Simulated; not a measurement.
# Zr$_{2}$TiO$_{6}$ (C2)

All numbers below come from DFT PBE, scalar-relativistic, plane waves, PAW.

Plane waves to 420 eV, a k mesh through Γ of 4×4×4 on the computed 9-atom cell and Gaussian smearing (0.02 eV); no spin polarisation.

The structure is relaxed at this level of theory with its symmetry kept, and needn't be the ground state of this composition.

```
Zr Ti O
1.0
     5.17496   -3.07779    0.27911
     5.17496    3.07779    0.27911
    -0.38349    0.00000    6.65659
Zr Ti O
2 1 6
Direct
  0.00112 0.50055 0.32804
  0.49945 0.99888 0.67196
  0.49950 0.50050 0.00000
  0.77242 0.43493 0.15618
  0.79103 0.78934 0.50138
  0.43122 0.77048 0.84045
  0.56507 0.22758 0.84382
  0.21066 0.20897 0.49862
  0.22952 0.56878 0.15955
```

- Space group: C2 (No. 5)
- Volume per atom: 23.63 Å³
- Formation energy from the elements' standard states (uncorrected): -3.124 eV/atom
- Kohn–Sham band gap: 4.12 eV, indirect from A to Γ
- Orbital (Löwdin) character of the top 1 eV of the valence band: O 2p 93 %
- Orbital (Löwdin) character of the lowest 1 eV of the conduction band: Ti 3d 54 %, Zr 4d 29 %, O 2p 9 %, unprojected 4 %
- Electron masses at the edge by direction of the standard setting (m_e; one valley, along these axes only; no spin-orbit coupling): x: 0.85; y: 1.6; z: 1.5
- Hole masses at the edge by direction of the standard setting (m_e; one valley, along these axes only; no spin-orbit coupling): x: 1.5, 1.5, 3.7; y: 2.2, 3.5, 2.5; z: 3.4, 2.3, 0.94
- Bader charge by site (e): Zr (2 in the cell) 2.52, Ti (1 in the cell) 2.21, O (2 in the cell) -1.19, O (2 in the cell) -1.25, O (2 in the cell) -1.19

A magnetic start lost its moments in a first run, so spin was left out; other magnetic orders weren't tried.

The cell was found from a structure generator's guess, not taken from experiment. Kohn–Sham gaps at this level usually fall short of measured ones. Löwdin shares on free-atom orbitals overweight diffuse shells in the empty bands.

Wall-clock times with 9 atoms in the input, where recorded: PBE cell relaxation, 11 s; PBE single point (2 runs), 22 to 63 s each. They ran on 4 threads of Arm Neoverse V2. Launch command: `dft run input.yaml --threads 4 --pin off --max-ram 8192MiB --backend cpu --events-out ev --progress --plain --runs-dir out`. This isn't a like-for-like benchmark. The hosts were shared, so the times are rough. The program was a development build.
